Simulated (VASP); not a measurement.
**From an unnamed-code input to VASP: Cu$_{2}$S (antifluorite)**

Unnamed-code input

```yaml
crystal:
  lattice:
    - [0.0, 2.7645764564, 2.7645764564]
    - [2.7645764564, 0.0, 2.7645764564]
    - [2.7645764564, 2.7645764564, 0.0]
  atoms:
    - { symbol: S, position: [0.0, 0.0, 0.0] }
    - { symbol: Cu, position: [0.25, 0.25, 0.25] }
    - { symbol: Cu, position: [0.75, 0.75, 0.75] }
kpoints:
  mp_grid: { grid: [8, 8, 8] }
  band_path:
    path:
      - [0.0, 0.0, 0.0]
      - [0.5, 0.0, 0.5]
      - [0.5, 0.25, 0.75]
      - [0.375, 0.375, 0.75]
      - [0.5, 0.5, 0.5]
      - [0.625, 0.25, 0.625]
    npoints: 1
hamiltonian:
  xc: lda
scf:
  occupations: { method: fermi_dirac, width: 0.02 }
  n_extra_bands: 4
output:
  forces: true
  stress: true
  eigenvalues: true
```

Task: Which VASP files do the same job?

Result: 

INCAR

```
GGA = CA
NSW = 0
PREC = Accurate
EDIFF = 1E-7
LCHARG = .TRUE.
NBANDS = 21
ISIF = 2
ENCUT = 520
ISMEAR = -1
LREAL = .FALSE.
SIGMA = 0.02
LASPH = .TRUE.
LWAVE = .FALSE.
LELF = .TRUE.
NELM = 120
IBRION = -1
```

KPOINTS

```
KPOINTS created by Atomic Simulation Environment
0
Gamma
8 8 8
0 0 0
```

KPOINTS_OPT

```
special points
6
Reciprocal
0.0000000000 0.0000000000 0.0000000000 1
0.5000000000 0.0000000000 0.5000000000 1
0.5000000000 0.2500000000 0.7500000000 1
0.3750000000 0.3750000000 0.7500000000 1
0.5000000000 0.5000000000 0.5000000000 1
0.6250000000 0.2500000000 0.6250000000 1
```

POSCAR

```
S  Cu
 1.0000000000000000
     0.0000000000000000    2.7645764564161022    2.7645764564161022
     2.7645764564161022    0.0000000000000000    2.7645764564161022
     2.7645764564161022    2.7645764564161022    0.0000000000000000
 S   Cu
   1   2
Cartesian
 -0.0000000000000000  0.0000000000000000  0.0000000000000000
  1.3822882282080509  1.3822882282080509  1.3822882282080509
  4.1468646846241528  4.1468646846241528  4.1468646846241528
```

VASP ran with the recommended LDA PAW datasets (28 valence electrons in the cell). Other inputs would serve too.

```tsv
	unnamed code	VASP
gap between bands v and c	0.00 eV	0.00 eV
least direct gap	0.00 eV	0.00 eV
pressure	-7.4 GPa	-7.1 GPa
```

Datasets and cutoffs are each program's own. VASP's cell holds 28 valence electrons and the unnamed code's 44. LDA means the Perdew–Zunger form with relativistic exchange in VASP and the Perdew–Wang form in the unnamed code. The unnamed code's stress includes a Pulay correction; VASP's doesn't.

Time and hardware: the LDA single point behind this (3 atoms in its input) took 26 s (wall time) on one MPI rank of Intel Xeon Platinum 8488C. Launch command: `mpirun -np 1 vasp_std`. The host was shared, so the time is rough.
